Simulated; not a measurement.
# Notes on Rb2SnBr6

```
Sn Rb Br
1.0
     0.00000    5.20742    5.20742
     5.20742    0.00000    5.20742
     5.20742    5.20742    0.00000
Sn Rb Br
1 2 6
Direct
  0.00000 0.00000 0.00000
  0.25000 0.25000 0.25000
  0.75000 0.75000 0.75000
  0.76000 0.24000 0.24000
  0.24000 0.76000 0.24000
  0.24000 0.76000 0.76000
  0.76000 0.24000 0.76000
  0.24000 0.24000 0.76000
  0.76000 0.76000 0.24000
```

Level: r2SCAN, no spin polarisation; 500 eV; 4×4×4 Γ-centred mesh; fermi-dirac occupations (width 0.1 eV); the program, fixed geometry.

**Formation energy.** -1.33 eV an atom against the elements' usual phases (free molecules for gases, crystals otherwise, with no correction for O₂ or N₂), so it is bound against them; other compounds may still compete. Relaxing would lower it.
**Band edges.** Within 0.7 eV of the edges, the states project mainly on Br p (99 %) below the gap and on Br p (49 %) and Sn s (40 %) above it.
**Stress.** The pressure is 4.9 GPa (compression positive), so with the atoms held at these fractions the cell would first expand; the forces are large, so a full relaxation may end otherwise.
**Forces.** The largest is on Br9 (and as large on other atoms): 1.41 eV/Å, components (0.00, 0.00, -1.41). It makes 180° with the line to a nearest neighbour, Sn1 at 2.50 Å, pointing away from it.
**Electronic structure.** The gap is 2.35 eV, direct at the points sampled.

Origin: a known structure type with other elements, at an estimated volume, so it need not be a known compound. Caveats: no spin-orbit coupling, which can shift this gap by tenths of an eV.

The run behind this (9 atoms in its input) needed 82 s of wall time on one thread (processor not recorded). The program was a development build.
